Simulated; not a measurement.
Computed with DFT PBE, scalar-relativistic, plane waves, PAW. Settings: cutoff 420 eV, Γ-centred meshes spaced at most about 0.3 Å⁻¹, and about 0.25 Å⁻¹ or finer for metals (2π included), Gaussian smearing. No spin polarisation.

Each guess is relaxed in cell and atoms at zero pressure, on a coarse mesh first where it starts far from rest and then on a converged one. The steps can't lower the symmetry of the start, but it can rise. Energies are static (0 K, no zero-point motion).

Two unrelaxed guesses for BeAlS3:

A.

```
CELL_PARAMETERS angstrom
4.33250 0.00000 0.00000
0.00000 4.33250 0.00000
0.00000 0.00000 4.33250
ATOMIC_POSITIONS crystal
Be 0.50000 0.50000 0.50000
Al 0.00000 0.00000 0.00000
S 0.00000 0.50000 0.50000
S 0.50000 0.00000 0.50000
S 0.50000 0.50000 0.00000
```

B.

```
CELL_PARAMETERS angstrom
4.13477 0.00000 0.00000
0.00000 4.13477 0.00000
0.00000 0.00000 5.47065
ATOMIC_POSITIONS crystal
Be 0.00000 0.00000 0.50000
Al 0.00000 0.00000 0.00000
S 0.50000 0.00000 0.50000
S 0.00000 0.50000 0.50000
S 0.50000 0.50000 0.00000
```

**Question.** Do they relax into the same structure? If not, which is lower?

**Answer.** No. B ends lower, by 33 meV/atom. A: Pm-3m at 16.3 Å³/atom → Pm-3m (cubic perovskite type) at 16.2 Å³/atom; B: P4/mmm at 18.7 Å³/atom → P4/mmm at 23.4 Å³/atom. Counting S atoms around Al and Be (those within 1.25 times the shortest such distance or 1.15 times the sum of covalent radii; the shortest distance is added where it is long for a bond), the end of A has Be 6, Al 12 from 3.1 Å and the end of B has Be 4, Al 4 from 2.8 Å. End of A. Conventional cell: a = 4.325 Å. Around Be lie 6 S at 2.16 Å; Al is surrounded by 12 S at 3.06 Å; S has 2 Be at 2.16 Å, 4 Al at 3.06 Å and 8 S at 3.06 Å. End of B. Conventional cell: a = 3.896 Å, c = 7.698 Å. Be is surrounded by 4 S at 1.95 Å; Al is surrounded by 4 S at 2.76 Å; S on a site of symmetry mmm is surrounded by 2 Be at 1.95 Å; 1 more site not described.

Ends held by symmetry can be saddle points. Neither end is the lowest form computed: that has space group P4mm (No. 99) and lies 0.44 eV/atom below the better end. Even the lowest of the cells shown lies +0.20 eV/atom against the elements. Weakly bound directions are ill-defined at this level, which has no dispersion term (P4/mmm), and this can change margins and order among such cells. In P4/mmm, Pm-3m an odd number of electrons in the primitive cell allows no gap without spin; a larger cell or a magnetic state could open one. Some structure types and database cells were kept out of the candidates from the start, so a known form may be missing.
